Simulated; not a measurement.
The calculation used DFT PBE, scalar-relativistic, plane waves, PAW. Settings of the last relaxation (10-atom cell): 420 eV, 12×12×12 k points, Gaussian smearing of 0.10 eV, no spin polarisation.

Formation energies are uncorrected and count from the elements' standard states at the same level.

Question: Give a relaxed trial structure of a trigonal metal that holds N and 2 more elements, with a formation energy near −1.34 eV/atom and a density near 10.36 g/cm³, in a cell of 10 atoms.

Answer: Hf3Al2N5, space group R-3m (No. 166). Hf on a site of symmetry -3m has 6 N at 2.24 Å and 12 Hf at 3.08–3.22 Å; around Hf on a site of symmetry 3m lie 6 N at 2.22–2.30 Å, 9 Hf at 3.08–3.22 Å and 3 Al at 3.13 Å; around Al lie 6 N at 2.10–2.13 Å, 9 Al at 2.94–3.08 Å and 3 Hf at 3.13 Å; N on a site of symmetry 3m is surrounded by 6 Hf at 2.22–2.24 Å; 2 more sites not described.

Space group R-3m:H (No. 166). a = 3.082 Å, b = 3.082 Å, c = 38.542 Å, α = 90.00°, β = 90.00°, γ = 120.00°
```
atom  site  symmetry       x       y       z
  Hf    3a       -3m  0.0000  0.0000  0.0000
  Hf    6c        3m  0.6667  0.3333  0.9303
  Al    6c        3m  0.3333  0.6667  0.8636
   N    6c        3m  0.3333  0.6667  0.9646
   N    6c        3m  0.0000  0.0000  0.8926
   N    3b       -3m  0.6667  0.3333  0.8333
```

The volume per atom is 10.57 Å³. The density is 10.36 g/cm³, the formation energy is −1.34 eV/atom and the gap on the 12×12×12 mesh of the 10-atom cell is 0 eV (a metal).

The structure comes from a generated guess, relaxed at this level; another structure or a mixture of phases may lie lower. Other answers may fit too; this one was computed.

These runs have no spin–orbit coupling, which can matter for Hf. A structure relaxed within its symmetry needn't be a true minimum.

Wall times with 10 atoms in the input, where recorded: PBE single point, 5.1 s; PBE cell relaxation (2 runs), 48 s to 2.4 min each. They ran on 4 threads of Intel Xeon at 2.8 GHz (Skylake/Cascade Lake). Launch command: `dft run input.yaml --threads 4 --pin off --max-ram 8192MiB --backend cpu --events-out ev --progress --plain --runs-dir out`. This isn't a like-for-like benchmark. The hosts were shared, so the times are rough. The program was a development build.
